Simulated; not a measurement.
Method: DFT PBE, scalar-relativistic, plane waves, PAW. Settings: cutoff 420 eV, Γ-centred meshes spaced at most about 0.3 Å⁻¹, and about 0.25 Å⁻¹ or finer for metals (2π included), Gaussian smearing. No spin polarisation.

Each guess is relaxed in cell and atoms at zero pressure, on a coarse mesh first where it starts far from rest and then on a converged one. The steps can't lower the symmetry of the start, but it can rise. Energies are static (0 K, no zero-point motion).

Two unrelaxed guesses for Si2P:

A.

```
Si P
1.0
     3.72550    0.00000    0.00000
     0.00000    3.72550    0.00000
     0.00000    0.00000    6.13521
Si P
4 2
Direct
  0.00000 0.00000 0.00000
  0.50000 0.50000 0.00000
  0.00000 0.50000 0.33000
  0.50000 0.00000 0.67000
  0.00000 0.50000 0.73500
  0.50000 0.00000 0.26500
```

B.

```
Si P
1.0
     0.00000    2.81459    2.81459
     2.81459    0.00000    2.81459
     2.81459    2.81459    0.00000
Si P
2 1
Direct
  0.25000 0.25000 0.25000
  0.75000 0.75000 0.75000
  0.00000 0.00000 0.00000
```

Question: Where do they end, and which end is lower?

Answer: A ends lower, by 249 meV/atom. A: P4/nmm at 14.2 Å³/atom → P4/nmm at 16.5 Å³/atom; B: Fm-3m at 14.9 Å³/atom → Fm-3m (anti-fluorite type) at 16.2 Å³/atom. Counting P atoms around Si (those within 1.25 times the shortest such distance or 1.15 times the sum of covalent radii; the shortest distance is added where it is long for a bond; a slash parts the counts of unlike sites), the end of A has Si 4 from 3.5 Å/5 and the end of B has Si 4. The end of A holds Si–Si nets (shortest 2.44 Å); in the end of B the shortest Si–Si distance is 2.90 Å. End of A. Conventional cell: a = 3.444 Å, c = 8.332 Å. Si on a site of symmetry -4m2 is surrounded by 4 Si at 2.44 Å; around Si on a site of symmetry 4mm lie 5 P at 2.39–2.44 Å; P has 5 Si at 2.39–2.44 Å. End of B. Conventional cell: a = 5.791 Å. Si is surrounded by 4 P at 2.51 Å and 6 Si at 2.90 Å; around P lie 8 Si at 2.51 Å.

Ends held by symmetry can be saddle points. Neither end is the lowest form computed: that has space group P-3m1 (No. 164) and lies 0.39 eV/atom below the better end. Even the lowest of the cells shown lies +0.33 eV/atom against the elements. Weakly bound directions are ill-defined at this level, which has no dispersion term (P4/nmm), and this can change margins and order among such cells. In Fm-3m an odd number of electrons in the primitive cell allows no gap without spin; a larger cell or a magnetic state could open one. Some candidate types were left out of the draw beforehand, so a known form may be missing.
